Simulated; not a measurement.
# Two states of MgFeSF₅

```
CELL_PARAMETERS angstrom
5.19431 0.07236 -0.03265
-2.53449 4.50530 -0.13215
-2.60531 1.32515 4.64016
ATOMIC_POSITIONS crystal
F 0.42083 0.99136 0.25494
F 0.00957 0.18759 0.23633
F 0.80831 0.58356 0.24032
F 0.59065 0.02829 0.75182
S 0.98577 0.80768 0.75702
F 0.18462 0.42132 0.74479
Fe 0.50008 0.49443 0.50039
Mg 0.00117 0.98822 0.99861
```

The numbers come from plane-wave PAW DFT: PBE, with U_eff = 2.69 eV on Fe d (atomic projectors), 420 eV, 4×4×4 Γ-centred k points, fermi-dirac occupations (width 0.1 eV). Nothing was relaxed.

State A: S5 down, Fe7 up (collinear spin). State B: no moments (no spin polarisation).

Task: Compare the two self-consistent states.

Result: State A is lower by 365.2 meV an atom at zero smearing; in free energy at this smearing B lies +355.9 meV an atom from A.

```csv
state,free energy (meV/atom),largest moment in a small sphere (μB),net moment (μB/cell),gap on mesh (eV),pressure (GPa),largest force (eV/Å)
A,0.0,3.98,3.05,0.26,1.8,11.67
B,355.9,0.00,0.00,metal,-1.6,12.74
```

Origin: a cell with a point defect, so it need not be a known compound. Caveats: another magnetic order, which this cell may not hold, can open a gap; the k mesh is coarse if the cell is a metal; atoms or cell far from equilibrium; the gap is not wide against the smearing; odd electron count without spin polarisation, so a magnetic state may lie lower.

Time and hardware: of two timed runs behind this (inputs of 8 atoms), the shorter took 70 s of wall time and the longer 94 s, on one thread of Arm Neoverse V2. Launch command: `dft run input.yaml --threads 1 --pin off --max-ram 2560MiB --backend cpu --events-out ev --progress --plain --runs-dir out`. The hosts were shared, and the program was a development build.
